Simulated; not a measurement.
# Structure optimisation: nickel, beta-Sn type

Method: DFT, r2SCAN, plane waves (500 eV) with PAW, scalar-relativistic. (PAW data from PBE, frozen cores regenerated.)

k-point mesh 15×15×10, Fermi-Dirac smearing 0.1 eV, no spin polarisation. Cell and atoms relax.

Starting structure:

```yaml
crystal:
  lattice:
    - [-2.1910720922, 2.1910720922, 1.1963253623]
    - [2.1910720922, -2.1910720922, 1.1963253623]
    - [2.1910720922, 2.1910720922, -1.1963253623]
  atoms:
    - { symbol: Ni, position: [0.0, 0.0, 0.0] }
    - { symbol: Ni, position: [0.75, 0.25, 0.5] }
hamiltonian:
  xc: r2scan
  pseudopotentials:
    kind: paw
    paw:
      Ni: "pseudopotentials/Ni.paw"
basis:
  ecutwfc: 500
  fft_grid_basis: typed
kpoints:
  mp_grid: { grid: [15, 15, 10], shift: [0, 0, 0] }
magnetization:
  spin_polarized: false
scf:
  occupations: { method: fermi_dirac, width: 0.1 }
relax:
  max_steps: 60
  f_tol: 0.01
  cell: {}
```

Question: The pressure at the start is -1.7 GPa. By how much does the volume change?

Answer: From 11.49 to 10.55 Å³ per atom, -8.2 %. The final cell has a = 2.395 Å, b = 4.285 Å, c = 8.222 Å.

The cell has left the beta-Sn structure type; it ends in Fddd.

Question: How much energy does the relaxation gain?

Answer: 378.5 meV per atom.

The k-point mesh keeps fewer symmetry operations than the starting structure has, so the cell can leave it.

Spin polarisation is off here; a magnetic state may lie lower.

Run time: the r2SCAN relaxation behind this (2 atoms in its input) took 15 min of wall time on one thread of Intel Xeon Platinum 8259CL (Skylake/Cascade Lake). Launch command: `dft run input.yaml --threads 1 --pin off --max-ram 3584MiB --backend cpu --events-out ev --progress --plain --runs-dir out`. The host was shared with other jobs. The program was a development build.
